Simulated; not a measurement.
A 5-atom cell of As₂Te₃ built on the tetradymite structure (relaxed group R-3m): a relaxation of cell and atoms in a plane-wave code (PBE-D3(BJ)). The starting cell was estimated from covalent radii.

```yaml
crystal:
  lattice:
    - [2.0345794, 1.17466497, 10.01470058]
    - [-2.0345794, 1.17466497, 10.01470058]
    - [0.0, -2.34932993, 10.01470058]
  atoms:
    - { symbol: As, position: [0.60420277, 0.60420277, 0.60420277] }
    - { symbol: As, position: [0.39579723, 0.39579723, 0.39579723] }
    - { symbol: Te, position: [0.78254621, 0.78254621, 0.78254621] }
    - { symbol: Te, position: [0.21745379, 0.21745379, 0.21745379] }
    - { symbol: Te, position: [0.0, 0.0, 0.0] }
kpoints:
  mp_grid: { grid: [6, 6, 6] }
hamiltonian:
  xc: pbe
  dispersion: d3bj
scf:
  occupations: { method: fermi_dirac, width: 0.02 }
relax:
  f_tol: 0.005
  cell: {}
```

The trajectory has 8 recorded frames, each with positions in Å and forces in eV/Å. The last, and any step after a large change of cell, is solved on a basis re-selected at its cell; pressure is positive in compression.

Step 1: energy 0.0 meV/atom from step 1, largest force component 0.121 eV/Å, pressure -2.04 GPa
```xyz
5
Lattice="2.0346 1.1747 10.0147 -2.0346 1.1747 10.0147 0.0000 -2.3493 10.0147" Properties=species:S:1:pos:R:3:forces:R:3 pbc="T T T"
As    0.0000    0.0000   18.1527    0.0000    0.0000    0.1206
As    0.0000    0.0000   11.8914    0.0000    0.0000   -0.1206
Te    0.0000    0.0000   23.5109    0.0000    0.0000   -0.0138
Te    0.0000    0.0000    6.5332    0.0000    0.0000    0.0138
Te    0.0000    0.0000    0.0000    0.0000    0.0000    0.0000
```

Step 2 (rejected): energy -0.4 meV/atom from step 1, largest force component 0.202 eV/Å, pressure +2.08 GPa
```xyz
5
Lattice="1.9776 1.1418 9.5308 -1.9776 1.1418 9.5308 0.0000 -2.2836 9.5308" Properties=species:S:1:pos:R:3:forces:R:3 pbc="T T T"
As    0.0000    0.0000   17.2235    0.0000    0.0000   -0.0990
As    0.0000    0.0000   11.3690    0.0000    0.0000    0.0990
Te    0.0000    0.0000   22.5561    0.0000    0.0000   -0.2018
Te    0.0000    0.0000    6.0364    0.0000    0.0000    0.2018
Te    0.0000    0.0000    0.0000    0.0000    0.0000    0.0000
```

**Question.** Estimate where the relaxation ends.

**Answer.**
Step 3: energy -9.8 meV/atom from step 1, largest force component 0.098 eV/Å, pressure -0.09 GPa
```xyz
5
Lattice="2.0150 1.1634 9.7798 -2.0150 1.1634 9.7798 0.0000 -2.3267 9.7798" Properties=species:S:1:pos:R:3:forces:R:3 pbc="T T T"
As    0.0000    0.0000   17.7430    0.0000    0.0000   -0.0325
As    0.0000    0.0000   11.5963    0.0000    0.0000    0.0325
Te    0.0000    0.0000   22.9834    0.0000    0.0000    0.0980
Te    0.0000    0.0000    6.3559    0.0000    0.0000   -0.0980
Te    0.0000    0.0000    0.0000    0.0000    0.0000    0.0000
```

Step 4: energy -12.1 meV/atom from step 1, largest force component 0.010 eV/Å, pressure +0.34 GPa
```xyz
5
Lattice="2.0113 1.1612 9.5964 -2.0113 1.1612 9.5964 0.0000 -2.3225 9.5964" Properties=species:S:1:pos:R:3:forces:R:3 pbc="T T T"
As    0.0000    0.0000   17.3653    0.0000    0.0000   -0.0101
As    0.0000    0.0000   11.4238    0.0000    0.0000    0.0101
Te    0.0000    0.0000   22.6351    0.0000    0.0000   -0.0098
Te    0.0000    0.0000    6.1541    0.0000    0.0000    0.0098
Te    0.0000    0.0000    0.0000    0.0000    0.0000    0.0000
```

Step 5: energy -12.1 meV/atom from step 1, largest force component 0.104 eV/Å, pressure +0.12 GPa
```xyz
5
Lattice="2.0269 1.1703 9.5075 -2.0269 1.1703 9.5075 0.0000 -2.3405 9.5075" Properties=species:S:1:pos:R:3:forces:R:3 pbc="T T T"
As    0.0000    0.0000   17.1956    0.0000    0.0000    0.0867
As    0.0000    0.0000   11.3268    0.0000    0.0000   -0.0867
Te    0.0000    0.0000   22.4209    0.0000    0.0000    0.1041
Te    0.0000    0.0000    6.1015    0.0000    0.0000   -0.1041
Te    0.0000    0.0000    0.0000    0.0000    0.0000    0.0000
```

Step 6: energy -12.5 meV/atom from step 1, largest force component 0.013 eV/Å, pressure +0.01 GPa
```xyz
5
Lattice="2.0219 1.1673 9.5499 -2.0219 1.1673 9.5499 0.0000 -2.3347 9.5499" Properties=species:S:1:pos:R:3:forces:R:3 pbc="T T T"
As    0.0000    0.0000   17.2766    0.0000    0.0000    0.0127
As    0.0000    0.0000   11.3733    0.0000    0.0000   -0.0127
Te    0.0000    0.0000   22.5278    0.0000    0.0000    0.0093
Te    0.0000    0.0000    6.1221    0.0000    0.0000   -0.0093
Te    0.0000    0.0000    0.0000    0.0000    0.0000    0.0000
```

Step 7: energy -12.5 meV/atom from step 1, largest force component 0.001 eV/Å, pressure 0.00 GPa
```xyz
5
Lattice="2.0221 1.1674 9.5468 -2.0221 1.1674 9.5468 0.0000 -2.3349 9.5468" Properties=species:S:1:pos:R:3:forces:R:3 pbc="T T T"
As    0.0000    0.0000   17.2717    0.0000    0.0000    0.0012
As    0.0000    0.0000   11.3688    0.0000    0.0000   -0.0012
Te    0.0000    0.0000   22.5214    0.0000    0.0000    0.0009
Te    0.0000    0.0000    6.1190    0.0000    0.0000   -0.0009
Te    0.0000    0.0000    0.0000    0.0000    0.0000    0.0000
```

Step 8: energy -12.2 meV/atom from step 1, largest force component 0.001 eV/Å, pressure 0.00 GPa
```xyz
5
Lattice="2.0221 1.1674 9.5468 -2.0221 1.1674 9.5468 0.0000 -2.3349 9.5468" Properties=species:S:1:pos:R:3:forces:R:3 pbc="T T T"
As    0.0000    0.0000   17.2717    0.0000    0.0000    0.0013
As    0.0000    0.0000   11.3688    0.0000    0.0000   -0.0013
Te    0.0000    0.0000   22.5214    0.0000    0.0000    0.0008
Te    0.0000    0.0000    6.1190    0.0000    0.0000   -0.0008
Te    0.0000    0.0000    0.0000    0.0000    0.0000    0.0000
```

In 7 steps the volume changed by -5.8 %; between the first SCF and the last, each on a basis chosen for its cell, the energy fell by 12.2 meV an atom. At the end: space group R-3m (No. 166), trigonal; conventional cell a = 4.044 Å, c = 28.640 Å, 27.04 Å³ an atom. Around As lie 6 Te at 2.83–2.96 Å; around Te lie 3 As at 2.83 Å; around Te lie 6 As at 2.96 Å.

Command: `dft run input.yaml --threads 2 --pin off --max-ram 18432MiB --backend cpu --events-out ev --progress --plain --runs-dir out`.

**Question.** What wall time did it need on 2 threads of AMD EPYC 7R13 Processor (Zen 3), on a shared host, load about 1.5 per core, and what peak of host memory did it reach?

**Answer.** About 28 s, with a peak of 0.68 GiB.

Spin-unpolarised throughout. Whether this structure exists isn't addressed.
